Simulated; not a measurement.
**HgO: how the settings move a single-point run**

Question: which choices in the input matter for HgO? The cell is built on a prototype (rocksalt) and needn't be the phase found in nature.

Program: an electronic-structure code. Level of theory: reference: DFT, PBE, plane waves, PAW. These are calculated values, not measurements.

2 further runs of the same task are left out: 2 that didn't finish.

**1. The system as given**

It takes space group Fm-3m (No. 225, cubic). The conventional cell has a = 4.857 Å, b = 4.857 Å, c = 4.857 Å, α = 90.00°, β = 90.00°, γ = 90.00°. Hg (site symmetry m-3m) is surrounded by 6 O at 2.43 Å. Around O (site symmetry m-3m) lie 6 Hg at 2.43 Å.

Structure file:

```xyz
2
Lattice="0.0000 2.4283 2.4283 2.4283 0.0000 2.4283 2.4283 2.4283 0.0000" Properties=species:S:1:pos:R:3 pbc="T T T"
Hg    0.0000    0.0000    0.0000
O     2.4283    2.4283    2.4283
```

**2. The reference run**

The input, input.yaml:

```yaml
crystal:
  lattice:
    - [0.0, 2.4283474775, 2.4283474775]
    - [2.4283474775, 0.0, 2.4283474775]
    - [2.4283474775, 2.4283474775, 0.0]
  atoms:
    - { symbol: Hg, position: [0.0, 0.0, 0.0] }
    - { symbol: O, position: [0.5, 0.5, 0.5] }
kpoints:
  mp_grid: { grid: [6, 6, 6] }
hamiltonian:
  xc: pbe
scf:
  occupations: { method: fermi_dirac, width: 0.02 }
  n_extra_bands: 4
output:
  forces: true
  stress: true
  eigenvalues: true
```

Command:

```sh
$ dft run input.yaml --threads 4 --pin off --max-ram 3686MiB --backend cpu --events-out ev --progress --plain --runs-dir out
```

Output, cut to the lines that bear on the results:

```text
Warning: RAYON_NUM_THREADS=4 ignored (pool sized by the plan → 4); use --threads N
scf.n_extra_bands = 4 over 13 filled bands (N_el = 26.0): the run solves 17 bands
[...]
Pseudopotentials: kind: paw
Pseudopotential: Hg, paw, valence charge 20, recommended cutoff 420 eV (normal), Hg.paw
Pseudopotential: O, paw, valence charge 6, recommended cutoff 420 eV (normal), O.paw
Functional definition: PBE
[...]
Crystal: 2 atoms, lattice volume = 28.639 Å³
Basis set: ecut = 420 eV, 537 PW (Γ), exchange–correlation on 48×48×48 points (8 copies of the dense FFT grid, shifted against one another)
Bands: 17, of which v1, the nominal top of the filled ones, is band 13 counted from 1 (12 counted from 0)
Symmetry: 48 space group operations
Space group: Fm-3m (ITA 225), of the structure as read, at distance tolerance 3.1e-5 Å
k-points: 16 of 216
[...]
SCF iter   1: F=—  HF=-14378.633178 eV  |F-HF|=—  |Δ(HF+E_count)|=         —  Δρ=2.19e-3  dr2=1.30e-3  ethr=1.77e-3  ⟨swp⟩=5.2  Hψ=1233  notcnv=0
[...]
SCF iter   6: F=-14378.633991 eV  HF=-14378.633991 eV  |F-HF|=5.12e-9  |Δ(HF+E_count)|=   8.10e-9  Δρ=8.54e-6  dr2=2.47e-8  ethr=3.85e-10  ⟨swp⟩=3.6  Hψ=777  notcnv=0
[...]
SCF converged after 6 iterations
Free energy (F): -14378.633991 eV
[...]
E sigma→0 (E₀):  -14378.632615 eV
Entropy (-TS):   -0.002753 eV (-1.376 meV/atom)
Fermi energy:    13.257444 eV
[...]
--- Forces (eV/Å), atoms counted from 1 ---
  atom   1  Hg    -0.00000000     0.00000000    -0.00000000
  atom   2  O      0.00000000    -0.00000000     0.00000000
[...]
--- Stress (GPa, compression-positive) ---
        4.983157      -0.000000       0.000000
        0.000000       4.983157       0.000000
        0.000000      -0.000000       4.983157
  P = ⅓ Tr σ = 4.9832 GPa (49.832 kbar)
--- Band table (eV; the first three rows and the last of 16) ---
  k-point 0: bands = ["-100.0194", "-48.5235", "-48.5235", "-48.5235", "-4.4667", "7.6062", "7.6062", "7.6062", "8.0054", "8.0054", "10.7389", "11.3065", "11.3065", "11.3065", "26.6217", "29.9873", "29.9873"]
[...]
```

Run time: 0.35 s. Hardware: 4 threads of Arm Neoverse V1, shared host; peak memory 0.28 GiB.

**3. Variant: n_extra_bands 24**

Changes to input.yaml since step 2:

```diff
@@ -14,3 +14,3 @@
   occupations: { method: fermi_dirac, width: 0.02 }
-  n_extra_bands: 4
+  n_extra_bands: 24
 output:
```

Command:

```sh
$ dft run input.yaml --threads 4 --pin off --max-ram 3686MiB --backend cpu --events-out ev --progress --plain --runs-dir out
```

Output, cut to the lines that bear on the results:

```text
Warning: RAYON_NUM_THREADS=4 ignored (pool sized by the plan → 4); use --threads N
scf.n_extra_bands = 24 over 13 filled bands (N_el = 26.0): the run solves 37 bands
[...]
Pseudopotentials: kind: paw
Pseudopotential: Hg, paw, valence charge 20, recommended cutoff 420 eV (normal), Hg.paw
Pseudopotential: O, paw, valence charge 6, recommended cutoff 420 eV (normal), O.paw
Functional definition: PBE
[...]
Crystal: 2 atoms, lattice volume = 28.639 Å³
Basis set: ecut = 420 eV, 537 PW (Γ), exchange–correlation on 48×48×48 points (8 copies of the dense FFT grid, shifted against one another)
Bands: 37, of which v1, the nominal top of the filled ones, is band 13 counted from 1 (12 counted from 0)
Symmetry: 48 space group operations
Space group: Fm-3m (ITA 225), of the structure as read, at distance tolerance 3.1e-5 Å
k-points: 16 of 216
[...]
SCF iter   1: F=—  HF=-14378.633857 eV  |F-HF|=—  |Δ(HF+E_count)|=         —  Δρ=2.16e-3  dr2=1.25e-3  ethr=1.77e-3  ⟨swp⟩=4.7  Hψ=2301  notcnv=0  defer=195
[...]
SCF iter   6: F=-14378.633991 eV  HF=-14378.633991 eV  |F-HF|=9.77e-9  |Δ(HF+E_count)|=   1.99e-8  Δρ=7.53e-6  dr2=1.86e-8  ethr=3.85e-10  ⟨swp⟩=9.2  Hψ=3010  notcnv=0
[...]
SCF converged after 6 iterations
Free energy (F): -14378.633991 eV
[...]
E sigma→0 (E₀):  -14378.632615 eV
Entropy (-TS):   -0.002753 eV (-1.376 meV/atom)
Fermi energy:    13.257416 eV
[...]
--- Forces (eV/Å), atoms counted from 1 ---
  atom   1  Hg    -0.00000000    -0.00000000    -0.00000000
  atom   2  O      0.00000000    -0.00000000     0.00000000
[...]
--- Stress (GPa, compression-positive) ---
        4.983283       0.000000       0.000000
        0.000000       4.983283       0.000000
        0.000000       0.000000       4.983283
  P = ⅓ Tr σ = 4.9833 GPa (49.833 kbar)
--- Band table (eV; the first three rows and the last of 16) ---
[...]
```

It took 0.43 s on 4 threads of Arm Neoverse V1, shared host; peak memory 0.28 GiB.

Energy and cycle count are those of the reference, so the change (band count) left the result and the number of cycles as they were.

**4. Variant: mixing.beta 0.05**

Changes to input.yaml since step 2:

```diff
@@ -15,2 +15,4 @@
   n_extra_bands: 4
+  mixing: { beta: 0.05 }
+  max_iter: 59
 output:
```

Command:

```sh
$ dft run input.yaml --threads 4 --pin off --max-ram 3686MiB --backend cpu --events-out ev --progress --plain --runs-dir out
```

Output, cut to the lines that bear on the results:

```text
Warning: RAYON_NUM_THREADS=4 ignored (pool sized by the plan → 4); use --threads N
scf.n_extra_bands = 4 over 13 filled bands (N_el = 26.0): the run solves 17 bands
[...]
Pseudopotentials: kind: paw
Pseudopotential: Hg, paw, valence charge 20, recommended cutoff 420 eV (normal), Hg.paw
Pseudopotential: O, paw, valence charge 6, recommended cutoff 420 eV (normal), O.paw
Functional definition: PBE
[...]
Crystal: 2 atoms, lattice volume = 28.639 Å³
Basis set: ecut = 420 eV, 537 PW (Γ), exchange–correlation on 48×48×48 points (8 copies of the dense FFT grid, shifted against one another)
Bands: 17, of which v1, the nominal top of the filled ones, is band 13 counted from 1 (12 counted from 0)
Symmetry: 48 space group operations
Space group: Fm-3m (ITA 225), of the structure as read, at distance tolerance 3.1e-5 Å
k-points: 16 of 216
[...]
SCF iter   1: F=—  HF=-14378.633178 eV  |F-HF|=—  |Δ(HF+E_count)|=         —  Δρ=2.19e-3  dr2=1.30e-3  ethr=1.77e-3  ⟨swp⟩=5.2  Hψ=1233  notcnv=0
[...]
SCF iter   8: F=-14378.633991 eV  HF=-14378.633991 eV  |F-HF|=3.07e-9  |Δ(HF+E_count)|=   4.11e-9  Δρ=4.92e-6  dr2=5.91e-9  ethr=3.85e-10  ⟨swp⟩=2.9  Hψ=958  notcnv=0
[...]
SCF converged after 8 iterations
Free energy (F): -14378.633991 eV
[...]
E sigma→0 (E₀):  -14378.632615 eV
Entropy (-TS):   -0.002753 eV (-1.376 meV/atom)
Fermi energy:    13.257347 eV
[...]
--- Forces (eV/Å), atoms counted from 1 ---
  atom   1  Hg    -0.00000000    -0.00000000    -0.00000000
  atom   2  O      0.00000000    -0.00000000     0.00000000
[...]
--- Stress (GPa, compression-positive) ---
        4.983111       0.000000       0.000000
        0.000000       4.983111      -0.000000
        0.000000      -0.000000       4.983111
  P = ⅓ Tr σ = 4.9831 GPa (49.831 kbar)
--- Band table (eV; the first three rows and the last of 16) ---
  k-point 0: bands = ["-100.0194", "-48.5236", "-48.5236", "-48.5236", "-4.4668", "7.6061", "7.6061", "7.6061", "8.0053", "8.0053", "10.7388", "11.3064", "11.3064", "11.3064", "26.6216", "29.9872", "29.9872"]
[...]
```

Run time: 0.38 s. Hardware: 4 threads of Arm Neoverse V1, shared host; peak memory 0.27 GiB.

With the changed mixing the energy agrees within 0.5 meV/atom. Cost: 8 SCF cycles against 6.

**5. Changed: occupations.method gaussian, occupations.width 0.001**

Changes to input.yaml since step 2:

```diff
@@ -13,3 +13,3 @@
 scf:
-  occupations: { method: fermi_dirac, width: 0.02 }
+  occupations: { method: gaussian, width: 0.001 }
   n_extra_bands: 4
```

Command:

```sh
$ dft run input.yaml --threads 4 --pin off --max-ram 3686MiB --backend cpu --events-out ev --progress --plain --runs-dir out
```

Output, cut to the lines that bear on the results:

```text
Warning: RAYON_NUM_THREADS=4 ignored (pool sized by the plan → 4); use --threads N
scf.n_extra_bands = 4 over 13 filled bands (N_el = 26.0): the run solves 17 bands
[...]
Pseudopotentials: kind: paw
Pseudopotential: Hg, paw, valence charge 20, recommended cutoff 420 eV (normal), Hg.paw
Pseudopotential: O, paw, valence charge 6, recommended cutoff 420 eV (normal), O.paw
Functional definition: PBE
[...]
Crystal: 2 atoms, lattice volume = 28.639 Å³
Basis set: ecut = 420 eV, 537 PW (Γ), exchange–correlation on 48×48×48 points (8 copies of the dense FFT grid, shifted against one another)
Bands: 17, of which v1, the nominal top of the filled ones, is band 13 counted from 1 (12 counted from 0)
Symmetry: 48 space group operations
Space group: Fm-3m (ITA 225), of the structure as read, at distance tolerance 3.1e-5 Å
k-points: 16 of 216
[...]
SCF iter   1: F=—  HF=-14378.631550 eV  |F-HF|=—  |Δ(HF+E_count)|=         —  Δρ=2.05e-3  dr2=1.15e-3  ethr=1.77e-3  ⟨swp⟩=5.0  Hψ=1237  notcnv=0
[...]
SCF iter   6: F=-14378.632397 eV  HF=-14378.632397 eV  |F-HF|=2.18e-11  |Δ(HF+E_count)|=   1.83e-8  Δρ=5.45e-7  dr2=3.07e-11  ethr=8.01e-11  ⟨swp⟩=2.2  Hψ=872  notcnv=0
[...]
SCF converged after 6 iterations
Free energy (F): -14378.632397 eV
[...]
E sigma→0 (E₀):  -14378.632392 eV
Entropy (-TS):   -0.000011 eV (-0.005 meV/atom)
Fermi energy:    13.239190 eV
[...]
--- Forces (eV/Å), atoms counted from 1 ---
  atom   1  Hg    -0.00000000     0.00000000     0.00000000
  atom   2  O      0.00000000    -0.00000000    -0.00000000
[...]
--- Stress (GPa, compression-positive) ---
        4.912677       0.000000       0.000000
        0.000000       4.912677      -0.000000
        0.000000       0.000000       4.912677
  P = ⅓ Tr σ = 4.9127 GPa (49.127 kbar)
--- Band table (eV; the first three rows and the last of 16) ---
  k-point 0: bands = ["-100.0319", "-48.5347", "-48.5347", "-48.5347", "-4.4726", "7.5995", "7.5995", "7.5995", "7.9974", "7.9974", "10.7355", "11.3004", "11.3004", "11.3004", "26.6202", "29.9843", "29.9843"]
[...]
```

Wall time 0.36 s (4 threads of Arm Neoverse V1, shared host); peak memory 0.27 GiB.

Changing the smearing leaves the energy as it was (+0.1 meV/atom).

**6. Changing settings: occupations.method methfessel_paxton, occupations.width 0.2**

Changes to input.yaml since step 2:

```diff
@@ -13,3 +13,3 @@
 scf:
-  occupations: { method: fermi_dirac, width: 0.02 }
+  occupations: { method: methfessel_paxton, width: 0.2 }
   n_extra_bands: 4
```

Command:

```sh
$ dft run input.yaml --threads 4 --pin off --max-ram 3686MiB --backend cpu --events-out ev --progress --plain --runs-dir out
```

Output, cut to the lines that bear on the results:

```text
Warning: RAYON_NUM_THREADS=4 ignored (pool sized by the plan → 4); use --threads N
scf.n_extra_bands = 4 over 13 filled bands (N_el = 26.0): the run solves 17 bands
[...]
Pseudopotentials: kind: paw
Pseudopotential: Hg, paw, valence charge 20, recommended cutoff 420 eV (normal), Hg.paw
Pseudopotential: O, paw, valence charge 6, recommended cutoff 420 eV (normal), O.paw
Functional definition: PBE
[...]
Crystal: 2 atoms, lattice volume = 28.639 Å³
Basis set: ecut = 420 eV, 537 PW (Γ), exchange–correlation on 48×48×48 points (8 copies of the dense FFT grid, shifted against one another)
Bands: 17, of which v1, the nominal top of the filled ones, is band 13 counted from 1 (12 counted from 0)
Symmetry: 48 space group operations
Space group: Fm-3m (ITA 225), of the structure as read, at distance tolerance 3.1e-5 Å
k-points: 16 of 216
[...]
SCF converged after 5 iterations
Stability not checked: this state was not tested for a lower state beside it, because cold or Methfessel-Paxton smearing, or corrected tetrahedra, fill the levels in a way that the test cannot read (fill_not_monotonic; see scf.lower_state_search)
Free energy (F): -14378.636199 eV
[...]
E sigma→0 (E₀):  -14378.634656 eV
Entropy (-TS):   -0.006170 eV (-3.085 meV/atom)
Fermi energy:    13.292032 eV
[...]
--- Forces (eV/Å), atoms counted from 1 ---
  atom   1  Hg    -0.00000000     0.00000000     0.00000000
  atom   2  O      0.00000000    -0.00000000     0.00000000
[...]
--- Stress (GPa, compression-positive) ---
        4.980613       0.000000      -0.000000
        0.000000       4.980613       0.000000
        0.000000       0.000000       4.980613
  P = ⅓ Tr σ = 4.9806 GPa (49.806 kbar)
--- Band table (eV; the first three rows and the last of 16) ---
  k-point 0: bands = ["-100.0219", "-48.5258", "-48.5258", "-48.5258", "-4.4670", "7.6048", "7.6048", "7.6048", "8.0037", "8.0037", "10.7384", "11.3062", "11.3062", "11.3062", "26.6214", "29.9867", "29.9867"]
[...]
```

Wall time 0.33 s (4 threads of Arm Neoverse V1, shared host); peak memory 0.27 GiB.

Changing the smearing moves the energy by -1.0 meV/atom (σ→0 values). Cost: 5 SCF cycles against 6.

**7. Changed: xc_grid 1**

Changes to input.yaml since step 2:

```diff
@@ -19 +19,3 @@
   eigenvalues: true
+basis:
+  xc_grid: 1
```

Command:

```sh
$ dft run input.yaml --threads 4 --pin off --max-ram 3686MiB --backend cpu --events-out ev --progress --plain --runs-dir out
```

Output, cut to the lines that bear on the results:

```text
Warning: RAYON_NUM_THREADS=4 ignored (pool sized by the plan → 4); use --threads N
scf.n_extra_bands = 4 over 13 filled bands (N_el = 26.0): the run solves 17 bands
[...]
Pseudopotentials: kind: paw
Pseudopotential: Hg, paw, valence charge 20, recommended cutoff 420 eV (normal), Hg.paw
Pseudopotential: O, paw, valence charge 6, recommended cutoff 420 eV (normal), O.paw
Functional definition: PBE
[...]
Crystal: 2 atoms, lattice volume = 28.639 Å³
Basis set: ecut = 420 eV, 537 PW (Γ)
Bands: 17, of which v1, the nominal top of the filled ones, is band 13 counted from 1 (12 counted from 0)
Symmetry: 48 space group operations
Space group: Fm-3m (ITA 225), of the structure as read, at distance tolerance 3.1e-5 Å
k-points: 16 of 216
[...]
SCF iter   1: F=—  HF=-14378.633180 eV  |F-HF|=—  |Δ(HF+E_count)|=         —  Δρ=2.19e-3  dr2=1.30e-3  ethr=1.77e-3  ⟨swp⟩=5.2  Hψ=1235  notcnv=0
[...]
SCF iter   6: F=-14378.634002 eV  HF=-14378.634002 eV  |F-HF|=4.63e-9  |Δ(HF+E_count)|=   8.87e-9  Δρ=8.48e-6  dr2=2.45e-8  ethr=3.85e-10  ⟨swp⟩=3.6  Hψ=776  notcnv=0
[...]
SCF converged after 6 iterations
Free energy (F): -14378.634002 eV
[...]
E sigma→0 (E₀):  -14378.632625 eV
Entropy (-TS):   -0.002753 eV (-1.376 meV/atom)
Fermi energy:    13.257448 eV
[...]
--- Forces (eV/Å), atoms counted from 1 ---
  atom   1  Hg    -0.00000000     0.00000000    -0.00000000
  atom   2  O      0.00000000     0.00000000    -0.00000000
[...]
--- Stress (GPa, compression-positive) ---
        4.983492       0.000000       0.000000
        0.000000       4.983492       0.000000
       -0.000000      -0.000000       4.983492
  P = ⅓ Tr σ = 4.9835 GPa (49.835 kbar)
--- Band table (eV; the first three rows and the last of 16) ---
  k-point 0: bands = ["-100.0194", "-48.5235", "-48.5235", "-48.5235", "-4.4667", "7.6062", "7.6062", "7.6062", "8.0054", "8.0054", "10.7389", "11.3065", "11.3065", "11.3065", "26.6218", "29.9872", "29.9872"]
[...]
```

It took 0.36 s on 4 threads of Arm Neoverse V1, shared host; peak memory 0.27 GiB.

Changing the numerical grids leaves the energy as it was (0.0 meV/atom).

**8. Variant: mp_grid.shift [0, 0, 0.5]**

Changes to input.yaml since step 2:

```diff
@@ -9,3 +9,3 @@
 kpoints:
-  mp_grid: { grid: [6, 6, 6] }
+  mp_grid: { grid: [6, 6, 6], shift: [0, 0, 0.5] }
 hamiltonian:
```

Command:

```sh
$ dft run input.yaml --threads 4 --pin off --max-ram 3686MiB --backend cpu --events-out ev --progress --plain --runs-dir out
```

Output, cut to the lines that bear on the results:

```text
Warning: crystal.symmetry: narrowed to the stabiliser of the k-point mesh — unitary ops 48 → 12; excluded 36 operations that carry a point of the 6×6×6 mesh (shift [0, 0, 0.5]) off the mesh (the run samples exactly the mesh kpoints.mp_grid names, as under crystal.symmetry.detect: false, [...]
Warning: RAYON_NUM_THREADS=4 ignored (pool sized by the plan → 4); use --threads N
scf.n_extra_bands = 4 over 13 filled bands (N_el = 26.0): the run solves 17 bands
[...]
Pseudopotentials: kind: paw
Pseudopotential: Hg, paw, valence charge 20, recommended cutoff 420 eV (normal), Hg.paw
Pseudopotential: O, paw, valence charge 6, recommended cutoff 420 eV (normal), O.paw
Functional definition: PBE
[...]
Crystal: 2 atoms, lattice volume = 28.639 Å³
Basis set: ecut = 420 eV, 537 PW (Γ), exchange–correlation on 48×48×48 points (8 copies of the dense FFT grid, shifted against one another)
Bands: 17, of which v1, the nominal top of the filled ones, is band 13 counted from 1 (12 counted from 0)
Symmetry: 12 space group operations
k-points: 28 of 216
[...]
SCF iter   1: F=—  HF=-14378.639430 eV  |F-HF|=—  |Δ(HF+E_count)|=         —  Δρ=2.70e-3  dr2=1.72e-3  ethr=1.77e-3  ⟨swp⟩=5.2  Hψ=2210  notcnv=0
[...]
SCF iter   6: F=-14378.640110 eV  HF=-14378.640110 eV  |F-HF|=9.09e-12  |Δ(HF+E_count)|=   3.57e-9  Δρ=8.56e-7  dr2=1.58e-10  ethr=3.29e-11  ⟨swp⟩=2.0  Hψ=1400  notcnv=0
[...]
SCF converged after 6 iterations
Free energy (F): -14378.640110 eV
[...]
E sigma→0 (E₀):  -14378.639532 eV
Entropy (-TS):   -0.001155 eV (-0.578 meV/atom)
Fermi energy:    13.191526 eV
[...]
--- Forces (eV/Å), atoms counted from 1 ---
  atom   1  Hg    -0.00000000    -0.00000000     0.00000000
  atom   2  O      0.00000000     0.00000000     0.00000000
[...]
--- Stress (GPa, compression-positive) ---
        5.100624       0.003185      -0.003185
        0.003185       5.100624      -0.003185
       -0.003185      -0.003185       5.100624
  P = ⅓ Tr σ = 5.1006 GPa (51.006 kbar)
--- Band table (eV; the first three rows and the last of 28) ---
  k-point 0: bands = ["-99.9894", "-48.4979", "-48.4966", "-48.4966", "-4.4137", "7.5698", "7.6363", "7.6363", "7.9309", "7.9309", "10.0549", "11.4769", "11.4769", "12.1525", "26.2945", "28.3520", "29.0075"]
[...]
```

Wall time 0.47 s (4 threads of Arm Neoverse V1, shared host); peak memory 0.28 GiB.

Changing the k-point mesh moves the energy by -3.1 meV/atom. The energy is not variational in the mesh, so the sign tells nothing.

**9. Side by side**

```tsv
run	ending	energy change	pressure (GPa)	gap (eV)	force (eV/Å)	cycles	time
reference	converged	0	5.0	0.00	0.00	6	0.35 s
1: n_extra_bands 24	converged	0.0 meV/atom	5.0	0.00	0.00	6	0.43 s
2: mixing.beta 0.05	converged	0.0 meV/atom	5.0	0.00	0.00	8	0.38 s
3: occupations.method gaussian, occupations.width 0.001	converged	+0.1 meV/atom (σ→0)	4.9	0.00	0.00	6	0.36 s
4: occupations.method methfessel_paxton, occupations.width 0.2	converged	-1.0 meV/atom (σ→0)	5.0	0.00	0.00	5	0.33 s
5: xc_grid 1	converged	0.0 meV/atom	5.0	0.00	0.00	6	0.36 s
6: mp_grid.shift [0, 0, 0.5]	converged	-3.1 meV/atom	5.1	0.00	0.00	6	0.47 s
```

Residual by cycle in the longest SCF loop of each run; runs are numbered as in the table. The quantity is the density residual dr2, in eV.

```tsv
cycle	reference	run 1	run 2	run 3	run 4	run 5	run 6
1	0.0013	0.00125	0.0013	0.00115	0.00131	0.0013	0.00172
2	2.8e-4	3.4e-4	9.1e-4	8.4e-5	7.0e-5	2.8e-4	1.5e-4
3	1.9e-5	1.5e-5	2.7e-4	1.1e-5	4.1e-6	1.9e-5	2.4e-6
4	1.5e-6	1.0e-6	4.6e-5	2.8e-7	3.6e-7	1.5e-6	3.8e-8
5	1.4e-7	1.0e-7	3.9e-5	2.1e-8	2.8e-8	1.4e-7	8.6e-9
6	2.5e-8	1.9e-8	4.5e-6	3.1e-11	-	2.5e-8	1.6e-10
7	-	-	5.4e-7	-	-	-	-
8	-	-	5.9e-9	-	-	-	-
```

**Reading.** The pressure spans 4.9 to 5.1 GPa over the reference and the converged variants. Semilocal functionals close small gaps, so the missing gap need not be the real solid's.
